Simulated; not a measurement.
**Zn3CdS4: rattling a relaxed structure**

The structure comes from a generated guess, relaxed at this level; another structure or a mixture of phases may lie lower.

These are results of an electronic-structure code, DFT PBE, scalar-relativistic, plane waves, PAW, not measurements. Cutoff 420 eV; k points 12×12×2 on the computed 8-atom cell (Γ-centred); Gaussian smearing, width 0.02 eV; no spin polarisation.

The cell below (8 atoms, space group P3m1 (No. 156)) is relaxed within its symmetry.

```
CELL_PARAMETERS angstrom
3.92010 0.00000 0.00000
-1.96005 3.39491 0.00000
0.00000 0.00000 12.96084
ATOMIC_POSITIONS crystal
Zn 0.33333 0.66667 0.50265
Zn 0.66667 0.33333 0.26196
Zn 0.66667 0.33333 0.74279
Cd 0.33333 0.66667 0.00642
S 0.33333 0.66667 0.20319
S 0.33333 0.66667 0.68477
S 0.66667 0.33333 0.44404
S 0.66667 0.33333 0.92417
```

For the test it was strained at random (σ = 1.5 % a component), the atoms were moved at random (σ = 0.05 Å), and all was relaxed again on a coarse 6×6×1 mesh (in the run’s order of axes) with 0.10 eV smearing, with no symmetry imposed.

**Question.** Is the structure stable against such a distortion?

**Answer.** It returns, within 1 meV/atom of the unmoved cell on that mesh and with the same symmetry when read at 0.1 Å. No instability shows in this cell; modes of other wave vectors, which need another repeat, aren't tested.

Wall times with 8 atoms in the input, where recorded: PBE single point, 1.5 s; PBE cell relaxation (2 runs), 15 to 18 s each. They ran on 4 threads of AMD EPYC 7R43 (Zen 3). Launch command: `dft run input.yaml --threads 4 --pin off --max-ram 8192MiB --backend cpu --events-out ev --progress --plain --runs-dir out`. Each time covers all that its run computed. The hosts were shared with other jobs. The program was a development build.
